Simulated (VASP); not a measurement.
# CdSe (P6_3mc) in VASP: a series of runs

CdSe is run at these levels: LDA; tasks: single point.

Program: VASP 6.6.1. These are calculated values, not measurements. Logs are shortened: lines on timing, memory, paths and dates and some standing lists are left out, and cuts for length are marked.

**What was measured.**

A printed reference work, data compilation reports, for a bulk crystal of CdSe at 2 K: band gap 1.841 eV.

How close the calculation comes is told below.

### 1 The cell of the first run

Symmetry: P6_3mc, No. 186, hexagonal system. The conventional cell has a = 4.214 Å, b = 4.214 Å, c = 7.309 Å, α = 90.00°, β = 90.00°, γ = 120.00°. Cd (site symmetry 3m) has 4 Se at 2.57 to 2.81 Å within 3.4 Å. Se (site symmetry 3m) has 4 Cd at 2.57 to 2.81 Å within 3.4 Å.

### 2 Single point, LDA

The input, INCAR:

```
SYSTEM = CdSe
PREC     = Accurate       ! precision mode
ENCUT    = 500            ! plane-wave cutoff, eV
EDIFF    = 1E-6           ! SCF threshold, eV
ISMEAR   = 0              ! smearing method
SIGMA    = 0.02           ! smearing width, eV
LREAL    = .FALSE.        ! projectors in reciprocal space
LASPH    = .TRUE.         ! aspherical terms in the spheres
NELM     = 120            ! most SCF steps
ALGO     = Normal         ! electronic algorithm
ISIF     = 2              ! what is computed and relaxed
LWAVE    = .FALSE.        ! write WAVECAR
LCHARG   = .FALSE.        ! write CHGCAR
NBANDS   = 26             ! bands
GGA_COMPAT= .FALSE.
```

The input, KPOINTS:

```
Automatic mesh
0
G
  5 5 3
  0 0 0
```

The input, POSCAR:

```
CdSe
1.0
    4.2140000000      0.0000000000      0.0000000000
   -2.1070000000      3.6494310552      0.0000000000
    0.0000000000      0.0000000000      7.3094543940
Cd Se
2 2
Direct
    0.3333333333      0.6666666667      0.0000000000
    0.6666666667      0.3333333333      0.5000000000
    0.3333333333      0.6666666667      0.3850000000
    0.6666666667      0.3333333333      0.8850000000
```

Potentials or basis: VASP PAW LDA potentials, release 64 (Cd, Se).

The run is started by

```
cat potpaw_LDA.64/Cd/POTCAR potpaw_LDA.64/Se/POTCAR > POTCAR
mpirun -np 1 vasp_std > vasp.out
```

OUTCAR:

```text
SYSTEM = CdSe
   PREC = Accurate
   ENCUT = 500
   EDIFF = 1E-6
   ISMEAR = 0
   LREAL = .FALSE.
   LASPH = .TRUE.
   NELM = 120
   ISIF = 2

 ion  position               nearest neighbor table
   1  0.333  0.667  0.000-   4 2.57   4 2.57   4 2.57   3 2.81
   2  0.667  0.333  0.500-   3 2.57   3 2.57   3 2.57   4 2.81
   3  0.333  0.667  0.385-   2 2.57   2 2.57   2 2.57   1 2.81
   4  0.667  0.333  0.885-   1 2.57   1 2.57   1 2.57   2 2.81

  LATTYP: Found a hexagonal cell.
 ALAT       =     4.2140000000
 C/A-ratio  =     1.7345644029

  Lattice vectors:

 A1 = (   4.2140000000,   0.0000000000,   0.0000000000)
 A2 = (  -2.1070000000,   3.6494310552,   0.0000000000)
 A3 = (   0.0000000000,   0.0000000000,   7.3094543940)

Analysis of symmetry for initial positions (statically):
=====================================================================
 Subroutine PRICEL returns:
 Original cell was already a primitive cell.

 Routine SETGRP: Setting up the symmetry group for a
 hexagonal supercell.

 Subroutine GETGRP returns: Found 12 space group operations
 (whereof  6 operations were pure point group operations)
 out of a pool of 24 trial point group operations.

The static configuration has the point symmetry C_3v.
 The point group associated with its full space group is C_6v.

Analysis of symmetry for dynamics (positions and initial velocities):
=====================================================================
 Subroutine PRICEL returns:
 Original cell was already a primitive cell.

 Routine SETGRP: Setting up the symmetry group for a
 hexagonal supercell.

 Subroutine GETGRP returns: Found 12 space group operations
 (whereof  6 operations were pure point group operations)
 out of a pool of 24 trial point group operations.

The dynamic configuration has the point symmetry C_3v.
 The point group associated with its full space group is C_6v.

 Subroutine INISYM returns: Found 12 space group operations
 (whereof  6 operations are pure point group operations),
 and found     1 'primitive' translations

----------------------------------------------------------------------------------------

                                     Primitive cell

  volume of cell :     112.4099

  direct lattice vectors                    reciprocal lattice vectors
     4.214000000  0.000000000  0.000000000     0.237304224  0.137007657  0.000000000
    -2.107000000  3.649431055  0.000000000     0.000000000  0.274015315  0.000000000
     0.000000000  0.000000000  7.309454394     0.000000000  0.000000000  0.136809117

  length of vectors
     4.214000000  4.214000003  7.309454394     0.274015315  0.274015315  0.136809117

  position of ions in fractional coordinates (direct lattice)
     0.333333333  0.666666667  0.000000000
     0.666666667  0.333333333  0.500000000
     0.333333333  0.666666667  0.385000000
     0.666666667  0.333333333  0.885000000

  ion indices of the primitive-cell ions
   primitive index   ion index
                 1           1
                 2           2
                 3           3
                 4           4

----------------------------------------------------------------------------------------

 KPOINTS: Automatic mesh

Automatic generation of k-mesh.
 Grid dimensions read from file:
 generate k-points for:    5    5    3

 Generating k-lattice:

  Cartesian coordinates                     Fractional coordinates (reciprocal lattice)
     0.047460845  0.027401531  0.000000000     0.200000000 -0.000000000  0.000000000
     0.000000000  0.054803063  0.000000000     0.000000000  0.200000000  0.000000000
     0.000000000  0.000000000  0.045603039     0.000000000  0.000000000  0.333333333

  Length of vectors
     0.054803063  0.054803063  0.045603039

  Shift w.r.t. Gamma in fractional coordinates (k-lattice)
     0.000000000  0.000000000  0.000000000

 Subroutine IBZKPT returns following result:
 ===========================================

 Found     10 irreducible k-points:

 Following reciprocal coordinates:
            Coordinates               Weight
  0.000000  0.000000  0.000000      1.000000
  0.200000 -0.000000  0.000000      6.000000
  0.400000 -0.000000  0.000000      6.000000
  0.200000  0.200000  0.000000      6.000000
  0.400000  0.200000  0.000000      6.000000
  0.000000  0.000000  0.333333      2.000000
  0.200000 -0.000000  0.333333     12.000000
  0.400000 -0.000000  0.333333     12.000000
  0.200000  0.200000  0.333333     12.000000
  0.400000  0.200000  0.333333     12.000000
   k-points           NKPTS =     10   k-points in BZ     NKDIM =     10   number of bands    NBANDS=     26
   number of dos      NEDOS =    301   number of ions     NIONS =      4
   total plane-waves  NPLWV =  55296
   dimension x,y,z NGX =    32 NGY =   32 NGZ =   54
   dimension x,y,z NGXF=    64 NGYF=   64 NGZF=  108
   ions per type =               2   2
   NGX,Y,Z   is equivalent  to a cutoff of  12.62, 12.62, 12.28 a.u.
   NGXF,Y,Z  is equivalent  to a cutoff of  25.25, 25.25, 24.56 a.u.
 SYSTEM =  CdSe
   PREC   = accura    normal or accurate (medium, high low for compatibility)
   ISTART =      0    job   : 0-new  1-cont  2-samecut
   ICHARG =      2    charge: 1-file 2-atom 10-const
   ISPIN  =      1    spin polarized calculation?
   LNONCOLLINEAR =      F non collinear calculations
   LSORBIT =      F    spin-orbit coupling
   LASPH  =      T    aspherical Exc in radial PAW
   ENCUT  =  500.0 eV  36.75 Ry    6.06 a.u.   7.68  7.68 13.33*2*pi/ulx,y,z
   NELM   =    120;   NELMIN=  2; NELMDL= -5     # of ELM steps
   EDIFF  = 0.1E-05   stopping-criterion for ELM
   LREAL  =      F    real-space projection
   EDIFFG = 0.1E-04   stopping-criterion for IOM
   NSW    =      0    number of steps for IOM
   IBRION =     -1    ionic relax: 0-MD 1-quasi-New 2-CG
   NFREE  =      0    steps in history (QN), initial steepest desc. (CG)
   ISIF   =      2    stress and relaxation
   ISYM   =      2    0-nonsym 1-usesym 2-fastsym
   POTIM  = 0.5000    time-step for ionic-motion
   TEBEG  =    0.0;   TEEND  =   0.0 temperature during run
   PSTRESS=    0.0 pullay stress
   NELECT =      36.0000    total number of electrons
   NUPDOWN=      -1.0000    fix difference up-down
   EMIN   =  10.00;   EMAX   =-10.00  energy-range for DOS
   EFERMI =   0.00;   METHOD = LEGACY
   ISMEAR =     0;   SIGMA  =   0.02  broadening in eV -4-tet -1-fermi 0-gaus
   EFERMI_NEDOS =   21; number of points for ismear=-14 and -15
   IALGO  =     38    algorithm
   IMIX   =      4    mixing-type and parameters
     AMIX     =   0.40;   BMIX     =  1.00
     AMIX_MAG =   1.60;   BMIX_MAG =  1.00
  volume/ion in A,a.u.               =      28.10       189.64
  Fermi-wavevector in a.u.,A,eV,Ry     =   1.120059  2.116604 17.068937  1.254531
  Thomas-Fermi vector in A             =   2.256702
   LORBIT       =      0    0 simple, 1 ext, 2 COOP (PROOUT), +10 PAW based schemes
   GGA     = CA    functional components
   LHFCALC =     F    Hartree Fock is set to
   AEXX    =    0.0000 exact exchange contribution
   IVDW    =     0    specifies the selected vdW correction
   LEPSILON=     F    determine dielectric tensor
   LRPA    =     F    only Hartree local field effects (RPA)
 non-spin polarized calculation
 Gauss-broadening in eV      SIGMA  =   0.02
  energy-cutoff  :      500.00
  volume of cell :      112.41
 maximum number of plane-waves:      2901
 NGX is ok and might be reduce to    32

 number of electron      35.9999998 magnetization

 Free energy of the ion-electron system (eV)
  ---------------------------------------------------
  ext. energy  EPLUGINS =         0.00000000
  ---------------------------------------------------
  free energy    TOTEN  =       -13.35291151 eV

  energy without entropy =      -13.35291151  energy(sigma->0) =      -13.35291151

 E-fermi :   1.0238     XC(G=0):  -9.2820

 val. band max:        0.8820044043   @ k =   0.0000   0.0000   0.0000
 cond. band min:       1.3252467990   @ k =   0.0000   0.0000   0.0000
 fundamental gap:      0.4432423946
 Fermi energy:         1.0238169701

 k-point     1 :       0.0000    0.0000    0.0000
  band No.  band energies     occupation
      1     -11.8657      2.00000
      2     -11.5494      2.00000
      3      -7.1999      2.00000
      4      -7.1999      2.00000
      5      -7.1560      2.00000
      6      -7.1560      2.00000
[... 18 lines left out ...]
     25       7.7832      0.00000
     26       7.9370      0.00000

 k-point     2 :       0.2000   -0.0000    0.0000
  band No.  band energies     occupation
      1     -11.7378      2.00000
      2     -11.4764      2.00000
      3      -7.1444      2.00000
      4      -7.1172      2.00000
      5      -7.0887      2.00000
      6      -7.0784      2.00000
[... 18 lines left out ...]
     25       7.6648      0.00000
     26       8.6504      0.00000

 k-point     3 :       0.4000   -0.0000    0.0000
  band No.  band energies     occupation
      1     -11.5097      2.00000
      2     -11.3749      2.00000
      3      -7.0712      2.00000
      4      -7.0444      2.00000
      5      -6.9818      2.00000
      6      -6.8865      2.00000
[... 18 lines left out ...]
     25       8.4678      0.00000
     26       9.7686      0.00000

 k-point     4 :       0.2000    0.2000    0.0000
  band No.  band energies     occupation
      1     -11.5576      2.00000
      2     -11.3914      2.00000
      3      -7.0973      2.00000
      4      -7.0371      2.00000
      5      -6.9734      2.00000
      6      -6.9604      2.00000
[... 18 lines left out ...]
     25       8.1385      0.00000
     26       8.8451      0.00000
[... 90 lines left out ...]
      1     -11.4735      2.00000
      2     -11.4060      2.00000
      3      -7.0478      2.00000
      4      -7.0318      2.00000
      5      -7.0028      2.00000
      6      -6.9724      2.00000
[... 18 lines left out ...]
     25       8.5105      0.00000
     26       9.5464      0.00000

 k-point     9 :       0.2000    0.2000    0.3333
  band No.  band energies     occupation
      1     -11.5139      2.00000
      2     -11.4306      2.00000
      3      -7.0748      2.00000
      4      -7.0425      2.00000
      5      -6.9814      2.00000
      6      -6.9808      2.00000
[... 18 lines left out ...]
     25       7.9997      0.00000
     26       8.9049      0.00000

 k-point    10 :       0.4000    0.2000    0.3333
  band No.  band energies     occupation
      1     -11.4052      2.00000
      2     -11.3743      2.00000
      3      -7.0486      2.00000
      4      -6.9855      2.00000
      5      -6.9733      2.00000
      6      -6.9332      2.00000
[... 18 lines left out ...]
     25       9.0557      0.00000
     26       9.2863      0.00000

------------------------ aborting loop because EDIFF is reached ----------------------------------------

  FORCE on cell =-STRESS in cart. coord.  units (eV):
  Direction    XX          YY          ZZ          XY          YZ          ZX
  --------------------------------------------------------------------------------------
  -------------------------------------------------------------------------------------
  Total        1.0288741      1.0288741     -3.3012808      0.0000000      0.0000000      0.0000000
  in kB       14.6645309     14.6645309    -47.0531161      0.0000000      0.0000000      0.0000000
  external PRESSURE =      -5.9080181 kB  Pullay stress =       0.0000000 kB

 VOLUME and BASIS-vectors are now :
 -----------------------------------------------------------------------------
  energy-cutoff  :      500.00
  volume of cell :      112.41
      direct lattice vectors                 reciprocal lattice vectors
     4.214000000  0.000000000  0.000000000     0.237304224  0.137007657  0.000000000
    -2.107000000  3.649431055  0.000000000     0.000000000  0.274015315  0.000000000
     0.000000000  0.000000000  7.309454394     0.000000000  0.000000000  0.136809117

 POSITION                                       TOTAL-FORCE (eV/Angst)
 -----------------------------------------------------------------------------------
     -0.00000      2.43295      0.00000         0.000000     -0.000000      0.519382
      2.10700      1.21648      3.65473        -0.000000     -0.000000      0.519382
     -0.00000      2.43295      2.81414         0.000000     -0.000000     -0.519382
      2.10700      1.21648      6.46887        -0.000000      0.000000     -0.519382
 -----------------------------------------------------------------------------------
    total drift:                               -0.000000      0.000000     -0.000235

  FREE ENERGIE OF THE ION-ELECTRON SYSTEM (eV)
  ---------------------------------------------------
  free  energy   TOTEN  =       -13.3529115142 eV

  energy  without entropy=      -13.3529115142  energy(sigma->0) =      -13.35291151
```

Run time: 31 s. Hardware: 1 thread of Intel Xeon (Emerald Rapids), shared host; peak memory 0.19 GiB.

Results:

```
Free energy            : -13.3529 eV
Pressure               : -0.6 GPa
Largest force          : 0.519 eV/Å
Band gap on the k mesh : 0.44 eV
```

Forces in eV/Å, atoms in the order of the input:
```
Cd   0.000  0.000  0.519
Cd   0.000  0.000  0.519
Se   0.000  0.000 -0.519
Se   0.000  0.000 -0.519
```

Stress tensor (GPa, compression positive):
```
 1.47  0.00  0.00
 0.00  1.47  0.00
 0.00  0.00 -4.71
```

Caveat: the stress differs along the axes, from -5 to 1 GPa; semilocal functionals underestimate gaps, and a narrow one can read as zero.

### 3 Single point, LDA

The input, INCAR:

```
SYSTEM = CdSe
PREC = Accurate ; ENCUT = 500
EDIFF = 1E-6 ; ISMEAR = 0
SIGMA = 0.02 ; LREAL = .FALSE.
LASPH = .TRUE. ; NELM = 120
ALGO = Normal ; ISIF = 2
LWAVE = .FALSE. ; LCHARG = .TRUE.
GGA = CA ; LELF = .TRUE.
LVHAR = .TRUE. ; NBANDS = 26
GGA_COMPAT = .FALSE.
```

KPOINTS is that of step 2.

The input, POSCAR:

```
CdSe
1.0
    4.3573333333      0.0000000000      0.0000000000
   -2.1786666667      3.7735613632      0.0000000000
    0.0000000000      0.0000000000      6.8364785319
Cd Se
2 2
Direct
    0.3333333333      0.6666666667      0.0000000000
    0.6666666667      0.3333333333      0.5000000000
    0.3333333333      0.6666666667      0.3850000000
    0.6666666667      0.3333333333      0.8850000000
```

Potentials or basis: VASP PAW LDA potentials, release 64 (Cd, Se).

The run is started by

```
cat potpaw_LDA.64/Cd/POTCAR potpaw_LDA.64/Se/POTCAR > POTCAR
mpirun -np 1 vasp_std > vasp.out
```

Run time: 19 s. Hardware: 1 thread of Intel Xeon 8481C, shared host; peak memory 0.19 GiB.

The run converged. Its results:

```yaml
Free_energy: -13.4692 eV
Pressure: -1.5 GPa
Largest_force: 0.026 eV/Å
Band_gap_on_the_k_mesh: 0.39 eV
```

Forces in eV/Å, atoms in the order of the input:
```
Cd   0.000  0.000  0.026
Cd   0.000  0.000  0.026
Se   0.000  0.000 -0.026
Se   0.000  0.000 -0.026
```

Stress tensor (GPa, compression positive):
```
-2.02  0.00  0.00
 0.00 -2.02  0.00
 0.00  0.00 -0.41
```

Levels at points of the mesh, in eV from the valence-band top:
```
           k point  band 14  band 15  band 16  band 17  band 18  band 19  band 20  band 21  band 22  band 23
(0.00, 0.00, 0.00)    -0.92    -0.92    -0.09    -0.09     0.00     0.39     1.68     5.52     5.52     6.33
```

Caveat: semilocal functionals underestimate gaps, and a narrow one can read as zero.

(Part 1 of 2 ends here.)
